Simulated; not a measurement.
**Prototype screening**

These are results of DFT PBEsol, scalar-relativistic, plane waves, PAW, not measurements. All cells share a 420 eV cutoff and Γ-centred k meshes spaced at most 0.3 Å⁻¹ (0.19 for metals, 2π included).

Each formula was placed on the sites of the named type and relaxed at zero pressure without lowering the symmetry. No run is spin-polarised. The smearing is 0.1 eV for metals and 0.01 to 0.02 eV otherwise. Formation energies are uncorrected and refer to the elements' standard structures at the same level.

The k mesh leaves about 4 meV/atom of noise in metals.

```
formula started on type final group a or a / b (Å) c (Å) V (Å³/atom) E over elements (eV/atom) gap on mesh (eV)
     Zn alpha-boron R-3m            7.31  12.93         16.6                       0.19              0.00
     Ga omega P6/mmm            4.73   2.79         18.0                       0.04              0.00
     Ga beta-tungsten (A15) Pm-3n            5.26   5.26         18.2                       0.06              0.00
     Zn beta-tungsten (A15) Pm-3n            4.86   4.86         14.3                          ?              0.00
     Zn beta-tin I4_1/amd               ?      ?            ?                       0.23              0.00
     Zn iodine I4/mmm            3.35   2.57         14.5                       0.03              0.00
     Zn omega P6/mmm            4.29   2.74         14.5                       0.11              0.00
     Ga hcp P6_3/mmc            2.91   4.86         17.8                       0.03              0.00
     Ga simple cubic Pm-3m            2.66   2.66         18.8                          ?              0.00
     Ga alpha-mercury R-3m            3.14   6.33         18.0                       0.02              0.00
     Zn indium (bct) Fm-3m               ?      ?            ?                       0.02              0.00
```

(1) E over elements (eV/atom) of Zn on the beta-tungsten (A15) type?

(2) Cell and volume of Zn on the beta-tin type?

(3) E over elements (eV/atom) of Ga on the simple cubic type?

(4) Cell and volume of Zn on the indium (bct) type?

Results:

(1) 0.03

(2) a = 5.08 Å, c = 2.49 Å, V = 16.1 Å³/atom

(3) 0.08

(4) a = 3.84 Å, c = 3.84 Å, V = 14.1 Å³/atom

Cost: 13 timed runs behind this needed 0.83 s to 23 min of wall time each (median 82 s), on 1 to 4 threads (processor not recorded). The program was a development build.
